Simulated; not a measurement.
A free-standing chair-type functionalised monolayer of SiSiHF was relaxed with 5 functionals, cell and atoms free, the symmetry of the start kept (meshes: PBE 12×12×1, r2SCAN 12×12×1, PBEsol 12×12×1, LDA 12×12×1, HSE06 6×6×1). Simulation only: spin-unpolarised, and no claim that this is the phase found in nature.

The HSE06 result:
```
CELL_PARAMETERS angstrom
3.89997 0.00000 0.00000
-1.94998 3.37747 0.00000
0.00000 0.00000 31.05160
ATOMIC_POSITIONS crystal
Si 0.33333 0.66667 0.33351
Si 0.66667 0.33333 0.31070
H 0.33333 0.66667 0.38165
F 0.66667 0.33333 0.25911
```
The sheet repeats along a and b alone.

In-plane lattice: a = 3.900 Å, b = 3.900 Å, γ = 120.0°; thickness between the outer nuclei 3.81 Å. Si is surrounded by 1 H at 1.49 Å and 3 Si at 2.36 Å; Si is surrounded by 1 F at 1.60 Å and 3 Si at 2.36 Å; H is surrounded by 1 Si at 1.49 Å and 6 H at 3.90 Å; F is surrounded by 1 Si at 1.60 Å.

Question: How does the cell change with PBEsol?

Answer: a = 3.896 Å; the area differs by -0.2 % from HSE06's. Si has 1 H at 1.51 Å and 3 Si at 2.36 Å; Si has 1 F at 1.61 Å and 3 Si at 2.36 Å; H has 1 Si at 1.51 Å and 6 H at 3.90 Å (further sites aren't listed).

Question: How does the cell change with PBE?

Answer: a = 3.923 Å; the area differs by +1.2 % from HSE06's. Around Si lie 1 H at 1.50 Å and 3 Si at 2.37 Å; around Si lie 1 F at 1.62 Å and 3 Si at 2.37 Å; around H lie 1 Si at 1.50 Å and 6 H at 3.92 Å (further sites aren't listed).

Question: Held at the r2SCAN cell, what mean stress do LDA and PBE find, and does its sign point to their own minimum?

Answer: Yes. LDA -0.68 N/m, and its relaxed area is -1.4 % from r2SCAN's; PBE +0.60 N/m, and its relaxed area is +1.5 % from r2SCAN's. Compression counts positive, so a positive stress asks for a larger cell.

Wall-clock times with 4 atoms in the input: LDA single point, 5.1 s; PBE band structure, 6.8 s; PBEsol relaxation, 12 s; LDA relaxation, 21 s; PBE relaxation, 24 s; r2SCAN relaxation, 37 s; HSE06 relaxation, 4.5 min. They ran on 4 threads of Intel Xeon Platinum 8259CL (Skylake/Cascade Lake). Launch command: `dft run input.yaml --threads 4 --pin off --max-ram 5529MiB --backend cpu --events-out ev --progress --plain --runs-dir out`. Each time covers all that its run computed. The hosts were shared, and the program was a development build.
